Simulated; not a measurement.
## LaHg2: the change of energy above given cell and pressure with volume ratio

All results are calculated. Plane-wave density functional theory, PAW datasets, Gaussian smearing 0.05 eV: equation of state, the given zero-pressure cell scaled in volume with shape and atoms relaxed.

The cell before it is scaled or strained (space group P6/mmm, No. 191):
```
CELL_PARAMETERS angstrom
4.97970 0.00000 0.00000
-2.48990 4.31260 0.00000
0.00000 0.00000 3.27850
ATOMIC_POSITIONS crystal
La 0.00000 0.00000 0.00000
Hg 0.33330 0.66670 0.50000
Hg 0.66670 0.33330 0.50000
```

Settings of every row: functional PBEsol; exact exchange fraction 0; fraction rule fixed; exchange screening 0 Å⁻¹; dispersion D3(BJ); spin treatment none; moment partition spheres; spin axis none; wave cutoff 420 eV; k mesh 8x8x6.

Atom hubbard u: 0 on all atoms.

Limits: no spin-orbit coupling, which matters for these elements.

| row | volume ratio | V (Å³/atom) | energy above given cell (meV per atom) | pressure (GPa) |
| --- | --- | --- | --- | --- |
| 1 | 0.96 | 22.53 | 9.7 | 3.37 |
| 2 | 0.98 | 23 | 2.4 | 1.58 |
| 3 | 1 | 23.469 | 0 | 0.05 |
| 4 | 1.02 | 23.939 | ? | ? |
| 5 | 1.04 | 24.408 | 7.75 | -2.58 |

Question: what energy above given cell and pressure should row 4 give?

Worked fit of energy above given cell. Take u = (V_r/V)^(2/3) − 1 with V_r = 23.235 Å³ an atom, which is twice the finite (Eulerian) strain; such expansions in the strain, on which the Birch-Murnaghan equation of state is built, carry the rest volume and the bulk modulus. The shown rows have u = 0.02075, 0.0068, -0.00666, -0.0323. Least squares give energy above given cell = 0.629 + 179.65 × u + 12390.8 × u² meV per atom; a straight line predicts inner rows, each left out in turn, worse (root mean square 5.4 against 0.047 meV per atom). The rows lie off it by 0.01, -0.02, 0.02, 0.00. Its lowest point lies at u = -0.0072, or V = 23.49 Å³ an atom, and the curvature there gives the bulk modulus with shape and atoms relaxed, B = (4/9)(1 + u)² E″(u)/V = 74 GPa. The withheld row has u = -0.0197, so the fit gives 0.629 + 179.65 × (-0.0197) + 12390.8 × (-0.0197)² = 1.90 meV per atom.

The calculation gave 1.94 meV per atom. The fit lies 0.04 meV per atom (2.1 % of the value, 0.41 % of the column's range) below it; its largest miss of a shown row is 0.02 meV per atom.

Worked fit of pressure. Take u = (V_r/V)^(2/3) − 1 with V_r = 23.235 Å³ an atom, which is twice the finite (Eulerian) strain; such expansions in the strain, on which the Birch-Murnaghan equation of state is built, carry the rest volume and the bulk modulus. The shown rows have u = 0.02075, 0.0068, -0.00666, -0.0323. Least squares give pressure = 0.792 + 116.23 × u + 368.6 × u² GPa; a straight line predicts inner rows, each left out in turn, worse (root mean square 0.16 against 0.04 GPa). The rows lie off it by 0.01, -0.02, 0.02, 0.00. The pressure vanishes at u = -0.0070, or V = 23.48 Å³ an atom, and there the bulk modulus with shape and atoms relaxed is B = −V dP/dV = (2/3)(1 + u) dP/du = 73.5 GPa. The withheld row has u = -0.0197, so the fit gives 0.792 + 116.23 × (-0.0197) + 368.6 × (-0.0197)² = -1.35 GPa.

The calculation gave -1.34 GPa. The fit lies 0.01 GPa (0.17 % of the column's range) below it, one unit of the last digit.

Timing: 5 of the runs behind this (inputs of 3 atoms) took 7 to 7.5 s of wall time each (median 7.1 s), on 4 threads of Arm Neoverse N1. Launch command: `dft run input.yaml --threads 4 --pin off --max-ram 6144MiB --backend cpu --events-out ev --progress --plain --runs-dir out`. The hosts were shared, and the program was a development build.
